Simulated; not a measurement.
Computed with DFT PBE, scalar-relativistic, plane waves, PAW. All cells share a 420 eV cutoff and Γ-centred k meshes spaced about 0.3 Å⁻¹ or finer (0.25 for metals, 2π included). Collinear spin where magnetic atoms keep a moment.

Relaxed structures of Mn2VO3, with energies over the first row. Coordination counts O atoms around Mn and V (those within 1.25 times the shortest such distance or 1.15 times the sum of covalent radii; a plus sign parts nearer from farther groups; a slash parts the counts of unlike sites).

```csv
#,form,sites,V (Å³/atom),coordination,ΔE (meV/atom),moments
1,P4mm,"Mn 1a, 1b; V 1b; O 1a, 1a, 1b",10.3,"Mn 4/4+1, V 4",0,"opposed, unequal moments up to 3.6 μB"
2,P4/mmm,"Mn 2g; V 1c; O 2h, 1a",11.3,"Mn 4+1, V 6",58,"opposed, unequal moments up to 3.7 μB"
```

A further structure, relaxed alike (opposed, unequal moments up to 2.5 μB):

```cif
data_structure
_symmetry_space_group_name_H-M 'P 1'
_symmetry_Int_Tables_number 1
_cell_length_a 3.8875
_cell_length_b 3.8875
_cell_length_c 3.9783
_cell_angle_alpha 90.000
_cell_angle_beta 90.000
_cell_angle_gamma 90.000
_cell_volume 60.12
loop_
_atom_site_label
_atom_site_type_symbol
_atom_site_fract_x
_atom_site_fract_y
_atom_site_fract_z
_atom_site_occupancy
Mn1 Mn 0.00000 0.50000 0.00000 1
Mn2 Mn 0.50000 0.00000 0.00000 1
V1 V 0.00000 0.00000 0.50000 1
O1 O 0.50000 0.50000 0.00000 1
O2 O 0.00000 0.50000 0.50000 1
O3 O 0.50000 0.00000 0.50000 1
```

Q: Where does it fall in the ranking, and at what energy?

A: It is the lowest, 147 meV/atom below row 1, with space group P4/mmm (No. 123) and 10.0 Å³/atom. Counting O atoms around Mn and V, this cell has Mn 4, V 4 and row 1 has Mn 4/4+1, V 4. Mn is surrounded by 4 O at 1.94–1.99 Å, 4 Mn at 2.75 Å and 4 V at 2.78 Å; V is surrounded by 4 O at 1.94 Å and 8 Mn at 2.78 Å; around O on a site of symmetry 4/mmm lie 4 Mn at 1.94 Å; O on a site of symmetry mmm has 2 V at 1.94 Å and 2 Mn at 1.99 Å.

In such compounds of Mn and V a zero gap at this level may well be an artefact, since no Hubbard U is applied. The magnetic state reached may not be the lowest. Cells relaxed within their symmetry can be saddle points. Some structure types and database cells were kept out of the candidates from the start, so a known form may be missing.

Wall times, where recorded: PBE cell relaxation (3 runs, 6 atoms), 3.4 to 5.5 min each on one thread; PBE phonon run, 30 min on 3 threads. They ran on Intel Xeon at 2.7 GHz. Launch command of the longest: `dft run input.yaml --threads 3 --pin off --max-ram 7680MiB --backend cpu --events-out ev --progress --plain --runs-dir out`. Each time covers all that its run computed. The hosts were shared with other jobs. The program was a development build.
